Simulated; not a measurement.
BeS (zincblende), relaxed with r2SCAN in a PAW code. It is cubic, F-43m (No. 216); a = 4.869 Å in the conventional setting, 14.43 Å³ an atom. Be has 4 S at 2.11 Å; S has 4 Be at 2.11 Å.

The axes x, y and z are those of this cell:
```
CELL_PARAMETERS angstrom
0.00000 2.43431 2.43431
2.43431 0.00000 2.43431
2.43431 2.43431 0.00000
ATOMIC_POSITIONS crystal
Be 0.00000 0.00000 0.00000
S 0.25000 0.25000 0.25000
```

Unstrained: The PBE gap is indirect, 3.135 eV (Γ to X), below the direct gap of 5.617 eV at Γ–K (0.10 of the way from Γ). r2SCAN gives an indirect gap of 3.589 eV, from Γ to X; the least direct gap is 6.234 eV at Γ. With HSE06 the valence top lies at Γ and the conduction bottom at X, 4.085 eV higher; the smallest vertical gap, at Γ–K (0.10 of the way from Γ), is 6.804 eV. Meshes: PBE 10×10×10, r2SCAN 10×10×10, HSE06 6×6×6. Strains are changes of length per length, and xy shears are angles. After each strain the atoms were relaxed again with r2SCAN within the symmetry that the strain leaves, so tilts or polar shifts that break it weren't tested; points keep the names that they have in the unstrained zone. No spin polarisation and no zero-point or thermal motion.

Task: Apply uniaxial -2.28 % along x, other directions held. How far does the gap move, against the unstrained cell?

Result: PBE: the gap goes from 3.135 to 2.886 eV (-0.249 eV); with r2SCAN the top three valence levels at Γ, degenerate before, become 1+2 from the top over 124 meV. r2SCAN: the gap goes from 3.589 to 3.332 eV (-0.257 eV). HSE06: the gap goes from 4.085 to 3.828 eV (-0.257 eV). The r2SCAN energy rises by 3.9 meV an atom.

Task: Apply epitaxial -4.88 % in the plane normal to [111], free normal strain +1.89 %. How far does the gap move, against the unstrained cell?

Result: PBE: the gap goes from 3.135 to 2.635 eV (-0.500 eV); with r2SCAN the top three valence levels at Γ, degenerate before, become 2+1 from the top over 718 meV. r2SCAN: the gap goes from 3.589 to 3.070 eV (-0.519 eV). HSE06: the gap goes from 4.085 to 3.567 eV (-0.518 eV). The r2SCAN energy rises by 57.0 meV an atom.

Task: Apply xy shear, engineering strain (angle) +1.22 %. How far does the gap move, against the unstrained cell?

Result: PBE: the gap goes from 3.135 to 3.087 eV (-0.048 eV); with r2SCAN the top three valence levels at Γ, degenerate before, become 1+1+1 from the top over 91 meV. r2SCAN: the gap goes from 3.589 to 3.538 eV (-0.051 eV). HSE06: the gap goes from 4.085 to 4.035 eV (-0.050 eV). The r2SCAN energy rises by 0.6 meV an atom.

The meshes of the hybrids are coarse, so their gaps aren't converged to the digits shown.

The splittings at Γ are without spin-orbit coupling, which regroups them where it is of like size or larger.

Wall-clock times with 2 atoms in the input: PBE single point (4 runs), 0.66 to 1.9 s each; r2SCAN single point (4 runs), 1.5 to 4.3 s each; HSE06 single point (4 runs), 12 to 37 s each. They ran on 2 to 4 threads (processor not recorded). Launch command of the longest: `dft run input.yaml --threads 2 --pin off --max-ram 2211MiB --backend cpu --events-out ev --progress --plain --runs-dir out`. This isn't a like-for-like benchmark. The program was a development build.
